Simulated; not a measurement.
Theory: DFT PBE, scalar-relativistic, plane waves, PAW. Several structures of Cd₂TeSe₅ were relaxed, and the powder pattern of one of them was computed from 10° to 70° in 2θ (λ = 1.5406 Å; lines under 1 % are left out).

Cu Kα1 powder pattern (kinematic, no thermal factors).
2θ (°) (relative intensity): 12.29 (65), 18.48 (47), 20.23 (18), 21.12 (15), 22.91 (100), 23.70 (13), 24.73 (3), 26.82 (1), 27.50 (30), 28.04 (4), 28.73 (8), 30.72 (15), 32.13 (3), 33.80 (74), 37.32 (9), 37.47 (3), 37.73 (16), 39.10 (33), 39.62 (1), 41.03 (29), 41.14 (7), 41.53 (1), 42.33 (68), 42.47 (4), 42.93 (6), 43.00 (6), 43.57 (10), 44.02 (1), 44.85 (4), 45.35 (9), 46.16 (4), 46.23 (4), 47.45 (15), 47.52 (27), 48.46 (4), 48.47 (12), 48.88 (8), 50.72 (5), 51.47 (2), 55.16 (6), 55.27 (2), 56.77 (2), 57.61 (4), 57.97 (21), 58.95 (11), 59.45 (5), 59.51 (4), 60.53 (3), 61.33 (2), 61.39 (7), 61.69 (1), 61.76 (6), 64.29 (7), 64.74 (1), 65.33 (4), 65.68 (2), 65.84 (4), 66.70 (2), 67.20 (4), 67.47 (9), 68.23 (2), 68.39 (1), 69.94 (2)

Task: Which structure gives it?
A.

```
Cd Te Se
1.0
     4.39550    0.00000    0.00000
     0.00000    4.60421    0.00000
     0.00000    0.00000   14.38844
Cd Te Se
2 1 5
Cartesian
  0.0000 0.0000 0.1701
  2.1977 2.3021 0.0753
  0.0000 0.0000 5.3116
  0.0000 2.3021 1.7043
  2.1977 0.0000 12.9561
  2.1977 0.0000 6.6908
  2.1977 2.3021 9.0319
  0.0000 2.3021 10.1030
```

B.

```
Cd Te Se
1.0
     4.84784   -5.14291    0.00000
     4.84784    5.14291    0.00000
     0.00000    0.00000    4.65387
Cd Te Se
2 1 5
Direct
  0.50000 0.00000 0.03789
  0.00000 0.50000 0.03789
  0.00000 0.00000 0.16496
  0.50000 0.50000 0.53790
  0.71961 0.28039 0.32042
  0.28039 0.71961 0.32042
  0.21534 0.21534 0.82027
  0.78466 0.78466 0.82027
```

C.

```
Cd Te Se
1.0
     4.15683   -2.84745    0.00000
     4.15683    2.84745    0.00000
    -0.65837    0.00000    8.35786
Cd Te Se
2 1 5
Cartesian
  1.7040 0.0000 6.2368
  5.9513 0.0000 2.1211
  0.0000 0.0000 0.0000
  -0.3292 0.0000 4.1789
  4.1568 0.0000 0.0000
  3.8276 0.0000 4.1789
  1.7062 0.0000 2.3720
  5.9490 0.0000 5.9859
```

Result: A. Its strongest line, at 2θ = 22.91°, has d = λ/(2 sin θ) = 3.878 Å and is the (0 1 2) reflection of the conventional Pmm2 cell with a = 4.395 Å, b = 4.604 Å, c = 14.388 Å. The others have their strongest lines at 26.5° (B); 29.1° (C).

The cells needn't be stable.
